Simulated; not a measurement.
**BeZnSe2 (P-4m2) at 3 levels of theory**

One geometry, relaxed with PBE; plane waves with PAW potentials, scalar-relativistic. No spin polarisation. Gaps are the least over mesh and band path; pressure is positive in compression.

```yaml
crystal:
  lattice:
    - [3.83720, 0.00000, 0.00000]
    - [0.00000, 3.83720, 0.00000]
    - [0.00000, 0.00000, 5.51592]
  atoms:
    - { symbol: Be, position: [0.00000, 0.00000, 0.00000] }
    - { symbol: Zn, position: [0.50000, 0.50000, 0.50000] }
    - { symbol: Se, position: [0.00000, 0.50000, 0.77716] }
    - { symbol: Se, position: [0.50000, 0.00000, 0.22284] }
```

```json
{"level": "PBE", "cutoff (eV)": "420", "k mesh": "8×8×6", "gap (eV)": "2.27", "pressure (GPa)": "0.0"}
{"level": "r2SCAN", "cutoff (eV)": "500", "k mesh": "8×8×6", "gap (eV)": "2.88", "pressure (GPa)": "-1.6"}
{"level": "PBEsol", "cutoff (eV)": "420", "k mesh": "8×8×6", "gap (eV)": "2.15", "pressure (GPa)": "-2.7"}
```

The structure comes from a generated guess; another structure or a mixture of phases may lie lower.

Wall time of the runs with 4 atoms in the input, where recorded: PBE cell relaxation, 55 s; PBEsol single point, 2 min; PBE single point, 2.1 min; r2SCAN single point, 4.1 min. They ran on one thread of AMD EPYC 7R43 (Zen 3). Each time covers all that its run computed. The hosts were shared, so the times are rough. The program was a development build.
